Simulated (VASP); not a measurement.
BiTeI:

```
Bi Te I
1.0
     4.33920    0.00000    0.00000
    -2.16960    3.75786    0.00000
     0.00000    0.00000    6.85400
Bi Te I
1 1 1
Cartesian
  0.0000 0.0000 6.3148
  2.1696 1.2526 4.7079
  0.0000 2.5052 1.4468
```

The cell was built by a generator and needn't be a form met in nature.

| Property | Result |
| --- | --- |
| Program | VASP 6.6.1 |
| Task | relaxation of the atoms |
| Functional | PBE |
| Potentials or basis | VASP PAW PBE potentials, release 64 (Bi_d, Te, I) |
| Cutoff | 420 eV |
| k mesh | 8 × 8 × 6 |
| Occupations | gaussian, width 0.02 eV |
| Spin | non-collinear spin, zero start, spin-orbit coupling |
| Starting moments | [[0.0, 0.0, 0.0], [0.0, 0.0, 0.0], [0.0, 0.0, 0.0]] μB |

At the start: pressure 4.4 GPa; volume 37.25 Å³/atom.

Question: Where does the relaxation end?

Answer: Over 11 steps the energy falls by 36.5 meV/atom; space group P3m1 (No. 156, to 0.05 Å); moment 0.00 μB per cell.

Step by step:
```tsv
step	energy change (eV)	largest force (eV/Å)	pressure (GPa)
1	0.0000	0.9392	4.37
2	-0.0539	0.5389	3.50
3	-0.0874	0.4579	2.24
4	-0.1043	0.1952	1.99
5	-0.1092	0.0473	1.80
6	-0.1092	0.0445	1.81
7	-0.1093	0.0140	1.75
8	-0.1093	0.0117	1.71
9	-0.1094	0.0073	1.72
10	-0.1094	0.0091	1.72
11	-0.1094	0.0028	1.71
```

Final structure:
```xyz
3
Lattice="4.3392 0.0000 0.0000 -2.1696 3.7579 0.0000 0.0000 0.0000 6.8540" Properties=species:S:1:pos:R:3 pbc="T T T"
Bi    2.1696    3.7579    6.3053
Te    2.1696    1.2526    4.5674
I     0.0000    2.5052    1.5967
```

Caveat: this functional lacks dispersion, which binds the layers, so the pressure and a relaxed spacing across them are unreliable.

Run time: the PBE relaxation with spin-orbit coupling behind this (3 atoms in its input) took 25 min of wall time on one MPI rank of Intel Xeon 6975P-C (Granite Rapids). The command was `mpirun -np 1 vasp_ncl > vasp.out`. The host was shared with other jobs.
